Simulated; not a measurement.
**K2NaYF6 (element-swapped structure): how the settings move a single-point run**

Question: which choices in the input matter for K2NaYF6 (element-swapped structure)?

Computed with an electronic-structure code (reference: DFT PBE, plane waves, PAW, scalar-relativistic, no spin polarisation, unless a step's input says otherwise).

## 1. The system as given

It takes space group Fm-3m (No. 225, cubic). Conventional cell: a = 8.713 Å, b = 8.713 Å, c = 8.713 Å, α = 90.00°, β = 90.00°, γ = 90.00°. F (site symmetry 4mm) is surrounded by 1 Y at 2.13 Å and 1 Na at 2.23 Å and 4 K at 3.08 Å. Na (site symmetry m-3m) is surrounded by 6 F at 2.23 Å. Y (site symmetry m-3m) has 6 F at 2.13 Å as nearest neighbours. Around K (site symmetry -43m) lie 12 F at 3.08 Å.

Structure file:

```xyz
10
Lattice="0.0000 4.3567 4.3567 4.3567 0.0000 4.3567 4.3567 4.3567 0.0000" Properties=species:S:1:pos:R:3 pbc="T T T"
F     2.1261    4.3567    4.3567
F     4.3567    2.1261    4.3567
F     6.5873    4.3567    4.3567
F     4.3567    6.5873    4.3567
F     4.3567    4.3567    2.1261
F     4.3567    4.3567    6.5873
Na    4.3567    4.3567    4.3567
Y     0.0000    0.0000    0.0000
K     2.1783    2.1783    2.1783
K     6.5350    6.5350    6.5350
```

## 2. Reference

input.yaml

```yaml
crystal:
  lattice:
    - [0.0, 4.356665, 4.356665]
    - [4.356665, 0.0, 4.356665]
    - [4.356665, 4.356665, 0.0]
  atoms:
    - { symbol: F, position: [0.756, 0.244, 0.244] }
    - { symbol: F, position: [0.244, 0.756, 0.244] }
    - { symbol: F, position: [0.244, 0.756, 0.756] }
    - { symbol: F, position: [0.756, 0.244, 0.756] }
    - { symbol: F, position: [0.244, 0.244, 0.756] }
    - { symbol: F, position: [0.756, 0.756, 0.244] }
    - { symbol: Na, position: [0.5, 0.5, 0.5] }
    - { symbol: "Y", position: [0.0, 0.0, 0.0] }
    - { symbol: K, position: [0.25, 0.25, 0.25] }
    - { symbol: K, position: [0.75, 0.75, 0.75] }
  symmetry: { tolerance: 0.0003 }
kpoints:
  mp_grid: { grid: [4, 4, 4], shift: [0, 0, 0] }
magnetization:
  spin_polarized: false
scf:
  occupations: { method: fermi_dirac, width: 0.0867 }
hamiltonian:
  pseudopotentials: { kind: paw }
  xc: pbe
basis:
  ecutwfc: 420
output:
  forces: true
  stress: true
  eigenvalues: true
```

Command:

```console
$ dft run input.yaml --threads 1 --pin off --max-ram 2560MiB --backend cpu --events-out ev --progress --plain --runs-dir out
```

Standard output, shortened:

```text
Warning: RAYON_NUM_THREADS=1 ignored (pool sized by the plan → 1); use --threads N
[...]
Pseudopotentials: kind: paw
Pseudopotential: F, paw, valence charge 7, recommended cutoff 420 eV (normal), F.paw
Pseudopotential: Na, paw, valence charge 9, recommended cutoff 420 eV (normal), Na.paw
Pseudopotential: Y, paw, valence charge 11, recommended cutoff 420 eV (normal), Y.paw
Pseudopotential: K, paw, valence charge 9, recommended cutoff 420 eV (normal), K.paw
Functional definition: PBE
[...]
Crystal: 10 atoms, lattice volume = 165.384 Å³
Basis set: ecut = 420 eV, 3215 PW (Γ), exchange–correlation on 90×90×90 points (8 copies of the dense FFT grid, shifted against one another)
Bands: 50, of which v1, the nominal top of the filled ones, is band 40 counted from 1 (39 counted from 0)
Symmetry: 48 space group operations
Space group: Fm-3m (ITA 225), of the structure as read, at distance tolerance 1.6e-3 Å
k-points: 8 of 64
[...]
SCF iter   1: F=—  HF=-13277.149204 eV  |F-HF|=—  |Δ(HF+E_count)|=         —  Δρ=4.66e-4  dr2=1.55e-4  ethr=1.77e-3  ⟨swp⟩=8.2  Hψ=1826  notcnv=0
[...]
SCF iter   6: F=-13277.150357 eV  HF=-13277.150357 eV  |F-HF|=1.04e-8  |Δ(HF+E_count)|=   8.80e-8  Δρ=3.09e-6  dr2=2.00e-8  ethr=1.25e-10  ⟨swp⟩=7.8  Hψ=1433  notcnv=0
[...]
SCF converged after 6 iterations
Free energy (F): -13277.150357 eV
[...]
E sigma→0 (E₀):  -13277.150357 eV
Fermi energy:    4.899065 eV
[...]
--- Forces (eV/Å), atoms counted from 1 ---
  atom   1  F      0.44461664    -0.00000000     0.00000000
  atom   2  F      0.00000000     0.44461664     0.00000000
  atom   3  F     -0.44461664     0.00000000    -0.00000000
  atom   4  F     -0.00000000    -0.44461664     0.00000000
  atom   5  F      0.00000000    -0.00000000     0.44461664
  atom   6  F     -0.00000000     0.00000000    -0.44461664
  atom   7  Na     0.00000000    -0.00000000     0.00000000
  atom   8  Y     -0.00000000     0.00000000    -0.00000000
[...]
--- Stress (GPa, compression-positive) ---
        3.591770      -0.000000       0.000000
       -0.000000       3.591770      -0.000000
       -0.000000       0.000000       3.591770
  P = ⅓ Tr σ = 3.5918 GPa (35.918 kbar)
--- Band table (eV; the first three rows and the last of 8) ---
[...]
```

It took 3.5 s on 1 thread of an Arm CPU, shared host; peak memory 0.43 GiB.

## 3. Changing settings: hubbard.sites [{species: Y, l: d, u_eff: 3.0}], hubbard.double_counting amf

input.yaml: that of step 2 with these lines changed.

```diff
@@ -26,2 +26,3 @@
   xc: pbe
+  hubbard: { sites: [{ species: "Y", l: d, u_eff: 3.0 }], double_counting: amf }
 basis:
@@ -32 +33,5 @@
   eigenvalues: true
+  write_density: true
+  write_potential: true
+  elf: true
+  volumetric_format: npy
```

Command:

```console
$ dft run input.yaml --threads 1 --pin off --max-ram 2560MiB --backend cpu --events-out ev --progress --plain --runs-dir out
```

Standard output, shortened:

```text
Warning: RAYON_NUM_THREADS=1 ignored (pool sized by the plan → 1); use --threads N
F: projections on atomic orbitals take those of the free atom [He] 2s2 2p5, of charge +0.00 (hamiltonian.pseudopotentials.projection_atoms); the dataset's partial waves leave at most 1.6e-8 of an orbital's norm unspanned inside its sphere
Na: projections on atomic orbitals take those of the free atom [He] 2s2 2p6 3s1, of charge +0.00 (hamiltonian.pseudopotentials.projection_atoms); the dataset's partial waves leave at most 1.8e-8 of an orbital's norm unspanned inside its sphere
Y: projections on atomic orbitals take those of the free atom [Ar 3d10] 4s2 4p6 4d1 5s2, of charge +0.00 (hamiltonian.pseudopotentials.projection_atoms); the dataset's partial waves leave at most 3.7e-6 of an orbital's norm unspanned inside its sphere
[...]
SCF converged after 9 iterations
Free energy (F): -13277.161171 eV
[...]
E sigma→0 (E₀):  -13277.161171 eV
Fermi energy:    4.900616 eV
[...]
DFT+U double counting: amf (around mean field; hamiltonian.hubbard.double_counting)
--- Forces (eV/Å), atoms counted from 1 ---
  atom   1  F      0.44703392    -0.00000000    -0.00000000
  atom   2  F      0.00000000     0.44703392     0.00000000
  atom   3  F     -0.44703392     0.00000000    -0.00000000
  atom   4  F     -0.00000000    -0.44703392    -0.00000000
  atom   5  F      0.00000000     0.00000000     0.44703392
  atom   6  F     -0.00000000    -0.00000000    -0.44703392
  atom   7  Na     0.00000000    -0.00000000    -0.00000000
  atom   8  Y     -0.00000000     0.00000000     0.00000000
[...]
--- Stress (GPa, compression-positive) ---
        3.592406       0.000000      -0.000000
        0.000000       3.592406       0.000000
        0.000000      -0.000000       3.592406
  P = ⅓ Tr σ = 3.5924 GPa (35.924 kbar)
--- Band table (eV; the first three rows and the last of 8) ---
[...]
Occupation matrices written to <dir>
```

Run time: 7.8 s. Hardware: 1 thread of an Arm CPU, shared host; peak memory 0.46 GiB.

Changing the Hubbard U moves the energy by -1.1 meV/atom. The U term adds an energy of its own, so the shift says nothing about which run is better.

## 4. Changing settings: n_extra_bands 16, preconditioner none

input.yaml: that of step 2 with these lines changed.

```diff
@@ -23,2 +23,4 @@
   occupations: { method: fermi_dirac, width: 0.0867 }
+  n_extra_bands: 16
+  mixing: { preconditioner: none }
 hamiltonian:
@@ -32 +34,5 @@
   eigenvalues: true
+  write_density: true
+  write_potential: true
+  elf: true
+  volumetric_format: npy
```

Command:

```console
$ dft run input.yaml --threads 1 --pin off --max-ram 2560MiB --backend cpu --events-out ev --progress --plain --runs-dir out
```

Standard output, shortened:

```text
Warning: RAYON_NUM_THREADS=1 ignored (pool sized by the plan → 1); use --threads N
scf.n_extra_bands = 16 over 40 filled bands (N_el = 80.0): the run solves 56 bands
[...]
[... 6 set-up lines as earlier in the session ...]
[...]
Crystal: 10 atoms, lattice volume = 165.384 Å³
Basis set: ecut = 420 eV, 3215 PW (Γ), exchange–correlation on 90×90×90 points (8 copies of the dense FFT grid, shifted against one another)
Bands: 56, of which v1, the nominal top of the filled ones, is band 40 counted from 1 (39 counted from 0)
[... 1 set-up line as earlier in the session ...]
[...]
SCF iter   6: F=-13277.150357 eV  HF=-13277.150357 eV  |F-HF|=6.36e-9  |Δ(HF+E_count)|=   6.83e-8  Δρ=1.81e-6  dr2=3.18e-9  ethr=7.99e-11  ⟨swp⟩=10.2  Hψ=2826  notcnv=0
[...]
SCF converged after 6 iterations
Free energy (F): -13277.150357 eV
[...]
E sigma→0 (E₀):  -13277.150357 eV
Fermi energy:    4.899102 eV
[...]
--- Forces (eV/Å), atoms counted from 1 ---
  atom   1  F      0.44462213    -0.00000000    -0.00000000
  atom   2  F      0.00000000     0.44462213    -0.00000000
  atom   3  F     -0.44462213     0.00000000     0.00000000
  atom   4  F      0.00000000    -0.44462213    -0.00000000
  atom   5  F      0.00000000     0.00000000     0.44462213
  atom   6  F      0.00000000     0.00000000    -0.44462213
  atom   7  Na     0.00000000    -0.00000000     0.00000000
  atom   8  Y     -0.00000000     0.00000000     0.00000000
[...]
--- Stress (GPa, compression-positive) ---
        3.591862       0.000000      -0.000000
        0.000000       3.591862       0.000000
       -0.000000       0.000000       3.591862
  P = ⅓ Tr σ = 3.5919 GPa (35.919 kbar)
--- Band table (eV; the first three rows and the last of 8) ---
[...]
```

Run time: 5.2 s. Hardware: 1 thread of an Arm CPU, shared host; peak memory 0.42 GiB.

Energy and cycle count are those of the reference, so the change (band count and mixing) left the result and the number of cycles as they were.

## 5. Changing settings: occupations.method tetrahedron_uncorrected, scf.algorithm density_mixing, xc revpbe, width left out

input.yaml: that of step 2 with these lines changed.

```diff
@@ -22,6 +22,7 @@
 scf:
-  occupations: { method: fermi_dirac, width: 0.0867 }
+  occupations: { method: tetrahedron_uncorrected }
+  algorithm: density_mixing
 hamiltonian:
   pseudopotentials: { kind: paw }
-  xc: pbe
+  xc: revpbe
 basis:
@@ -32 +33,5 @@
   eigenvalues: true
+  write_density: true
+  write_potential: true
+  elf: true
+  volumetric_format: npy
```

Command:

```console
$ dft run input.yaml --threads 1 --pin off --max-ram 2560MiB --backend cpu --events-out ev --progress --plain --runs-dir out
```

Standard output, shortened:

```text
Warning: RAYON_NUM_THREADS=1 ignored (pool sized by the plan → 1); use --threads N
band count auto-derived: 51 (N_el = 80.0; filled up to band 40; 50 by the electrons, moments and atoms)
[...]
[... 5 set-up lines as earlier in the session ...]
Functional definition: revPBE
[...]
Crystal: 10 atoms, lattice volume = 165.384 Å³
Basis set: ecut = 420 eV, 3215 PW (Γ), exchange–correlation on 90×90×90 points (8 copies of the dense FFT grid, shifted against one another)
Bands: 51, of which v1, the nominal top of the filled ones, is band 40 counted from 1 (39 counted from 0)
[...]
SCF iter   7: F=-13298.987750 eV  HF=-13298.987750 eV  |F-HF|=1.55e-8  |Δ(HF+E_count)|=   3.88e-7  Δρ=2.15e-6  dr2=8.01e-9  ethr=1.25e-10  ⟨swp⟩=11.0  Hψ=2492  notcnv=0
[...]
SCF converged after 7 iterations
Free energy (F): -13298.987750 eV
[...]
E sigma→0 (E₀):  -13298.987750 eV
Fermi energy:    1.604305 eV
[...]
--- Forces (eV/Å), atoms counted from 1 ---
  atom   1  F      0.46777412    -0.00000000     0.00000000
  atom   2  F      0.00000000     0.46777412     0.00000000
  atom   3  F     -0.46777412     0.00000000    -0.00000000
  atom   4  F     -0.00000000    -0.46777412     0.00000000
  atom   5  F      0.00000000    -0.00000000     0.46777412
  atom   6  F     -0.00000000     0.00000000    -0.46777412
  atom   7  Na     0.00000000    -0.00000000    -0.00000000
  atom   8  Y     -0.00000000     0.00000000     0.00000000
[...]
--- Stress (GPa, compression-positive) ---
        5.962095       0.000000      -0.000000
        0.000000       5.962095      -0.000000
        0.000000       0.000000       5.962095
  P = ⅓ Tr σ = 5.9621 GPa (59.621 kbar)
--- Band table (eV; the first three rows and the last of 8) ---
[...]
```

Wall time 4.3 s (1 thread of an Arm CPU, shared host); peak memory 0.42 GiB.

Total energies don't compare across a change of functional; the pressure goes from 3.6 to 6.0 GPa, the gap on the mesh goes from 6.57 to 6.87 eV and the largest force goes from 0.44 to 0.47 eV/Å. The smearing changed too.

## 6. Variant: scf.algorithm density_mixing

input.yaml: that of step 2 with these lines changed.

```diff
@@ -23,2 +23,3 @@
   occupations: { method: fermi_dirac, width: 0.0867 }
+  algorithm: density_mixing
 hamiltonian:
@@ -32 +33,5 @@
   eigenvalues: true
+  write_density: true
+  write_potential: true
+  elf: true
+  volumetric_format: npy
```

Command:

```console
$ dft run input.yaml --threads 1 --pin off --max-ram 2560MiB --backend cpu --events-out ev --progress --plain --runs-dir out
```

Standard output, shortened:

```text
Warning: RAYON_NUM_THREADS=1 ignored (pool sized by the plan → 1); use --threads N
[...]
[... 6 set-up lines as earlier in the session ...]
[...]
Crystal: 10 atoms, lattice volume = 165.384 Å³
Basis set: ecut = 420 eV, 3215 PW (Γ), exchange–correlation on 90×90×90 points (8 copies of the dense FFT grid, shifted against one another)
Bands: 50, of which v1, the nominal top of the filled ones, is band 40 counted from 1 (39 counted from 0)
[... 2 set-up lines as earlier in the session ...]
[...]
SCF iter   6: F=-13277.150357 eV  HF=-13277.150357 eV  |F-HF|=1.05e-8  |Δ(HF+E_count)|=   8.83e-8  Δρ=3.10e-6  dr2=2.01e-8  ethr=1.25e-10  ⟨swp⟩=12.6  Hψ=2535  notcnv=0
[...]
SCF converged after 6 iterations
Free energy (F): -13277.150357 eV
[...]
E sigma→0 (E₀):  -13277.150357 eV
Fermi energy:    4.899065 eV
[...]
--- Forces (eV/Å), atoms counted from 1 ---
  atom   1  F      0.44461620    -0.00000000    -0.00000000
  atom   2  F      0.00000000     0.44461620     0.00000000
  atom   3  F     -0.44461620     0.00000000     0.00000000
  atom   4  F     -0.00000000    -0.44461620    -0.00000000
  atom   5  F      0.00000000     0.00000000     0.44461620
  atom   6  F     -0.00000000    -0.00000000    -0.44461620
  atom   7  Na     0.00000000     0.00000000    -0.00000000
  atom   8  Y     -0.00000000    -0.00000000    -0.00000000
[...]
--- Stress (GPa, compression-positive) ---
        3.591773      -0.000000       0.000000
        0.000000       3.591773      -0.000000
        0.000000      -0.000000       3.591773
  P = ⅓ Tr σ = 3.5918 GPa (35.918 kbar)
--- Band table (eV; the first three rows and the last of 8) ---
[...]
```

Run time: 4.8 s. Hardware: 1 thread of an Arm CPU, shared host; peak memory 0.42 GiB.

Energy and cycle count are those of the reference, so the change (solver) left the result and the number of cycles as they were.

## 7. Comparison

```
                                                                                                   run     ending                                        energy change  pressure (GPa)  gap (eV)  force (eV/Å)  cycles   time
                                                                                             reference  converged                                                    0             3.6      6.57          0.44       6  3.5 s
                        1: hubbard.sites [{species: Y, l: d, u_eff: 3.0}], hubbard.double_counting amf  converged  -1.1 meV/atom (U changed: no physical gain or loss)             3.6      6.57          0.45       9  7.8 s
                                                              2: n_extra_bands 16, preconditioner none  converged                                         0.0 meV/atom             3.6      6.57          0.44       6  5.2 s
3: occupations.method tetrahedron_uncorrected, scf.algorithm density_mixing, xc revpbe, width left out  converged                                       not comparable             6.0      6.87          0.47       7  4.3 s
                                                                       4: scf.algorithm density_mixing  converged                                         0.0 meV/atom             3.6      6.57          0.44       6  4.8 s
```

Times don't compare one to one where runs were asked for different outputs or read a saved state (see the inputs); cycles may leave out searches for a lower state.

Residual by cycle in the longest SCF loop of each run; runs are numbered as in the table. The quantity is the density residual dr2, in eV.

```
cycle  reference    run 1   run 2    run 3   run 4
    1     1.5e-4     28.6  1.4e-4   0.0268  1.5e-4
    2     5.9e-5     3.56  6.0e-5  0.00279  5.9e-5
    3     3.6e-5    0.827  5.2e-5   9.8e-4  3.6e-5
    4     2.2e-6    0.076  4.1e-6   1.7e-5  2.2e-6
    5     1.5e-7  0.00207  6.4e-8   1.7e-6  1.5e-7
    6     2.0e-8   1.6e-4  3.2e-9   1.4e-7  2.0e-8
    7          -   1.0e-5       -   8.0e-9       -
    8          -   1.2e-6       -        -       -
    9          -   2.8e-8       -        -       -
```

**Reading.** Of the converged runs whose energies compare with the reference's, none moves it noticeably. A changed U is a change of model: its shifts are not errors of convergence.

The reference has limits of its own: the structure is made up and not relaxed.
